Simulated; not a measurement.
Method: DFT PBE, scalar-relativistic, plane waves, PAW. All cells share a 420 eV cutoff and Γ-centred k meshes spaced about 0.3 Å⁻¹ or finer (0.25 for metals, 2π included). Collinear spin where magnetic atoms keep a moment.

Relaxed structures of Ta4NiO11, with energies over the first row. Coordination counts O atoms around Ni and Ta (those within 1.25 times the shortest such distance or 1.15 times the sum of covalent radii; a plus sign parts nearer from farther groups; the shortest distance is added where it is long for a bond; a slash parts the counts of unlike sites).

```
#  form                                       sites  V (Å³/atom)               coordination  ΔE (meV/atom)                             moments
1  Cmmm  Ta 4i, 4i; Ni 2b; O 4i, 4i, 4i, 2a, 4j, 4j         14.1               Ta 5+1, Ni 4              0  ferromagnetic moments up to 0.6 μB
2   P-6          Ta 3j, 1f; Ni 1b; O 6l, 1c, 1a, 3j         12.8  Ta 6/6+1, Ni 6 from 2.4 Å            310  ferromagnetic moments up to 1.5 μB
```

A further structure, relaxed alike (ferromagnetic moments up to 0.7 μB):

```
Ta Ni O
1.0
     3.83996    0.00000    0.00000
     0.00000    3.91596    0.00000
     0.00000    0.00000   13.43270
Ta Ni O
4 1 11
Direct
  0.00000 0.50000 0.84544
  0.00000 0.50000 0.15456
  0.00000 0.00000 0.64283
  0.00000 0.00000 0.35717
  0.00000 0.00000 0.00000
  0.00000 0.50000 0.00000
  0.00000 0.00000 0.80442
  0.50000 0.50000 0.83861
  0.00000 0.00000 0.19558
  0.50000 0.50000 0.16139
  0.00000 0.50000 0.68205
  0.00000 0.50000 0.31795
  0.00000 0.00000 0.50000
  0.50000 0.00000 0.64458
  0.50000 0.00000 0.35542
  0.50000 0.00000 0.00000
```

Q: Place it among the others.

A: It falls between rows 1 and 2, 159 meV/atom above row 1, with space group Pmmm (No. 47) and 12.6 Å³/atom. Counting O atoms around Ni and Ta, this cell has Ta 6, Ni 4 and row 1 has Ta 5+1, Ni 4. Ta on its first site is surrounded by 5 O at 1.92–2.08 Å, 1 O at 2.19 Å and 2 Ni at 2.85 Å; around Ta on its second site lie 5 O at 1.92–2.03 Å and 1 O at 2.17 Å; Ni is surrounded by 4 O at 1.92–1.96 Å, 2 O at 2.63 Å and 4 Ta at 2.85 Å; O on a site of symmetry mmm has 2 Ni at 1.96 Å and 2 Ta at 2.08 Å; 6 more sites not described.

These runs have no spin–orbit coupling, which can matter for Ta. In such compounds of Ni a zero gap at this level may well be an artefact, since no Hubbard U is applied. Another magnetic order may lie lower. Cells relaxed within their symmetry can be saddle points.

Time and hardware: 3 of the runs behind this (PBE cell relaxation; inputs of 16 atoms) took 17 to 44 min of wall time each, on one thread of Intel Xeon Platinum 8375C (Ice Lake). Launch command: `dft run input.yaml --threads 1 --pin off --max-ram 2816MiB --backend cpu --events-out ev --progress --plain --runs-dir out`. The hosts were shared, so the times are rough. The program was a development build.
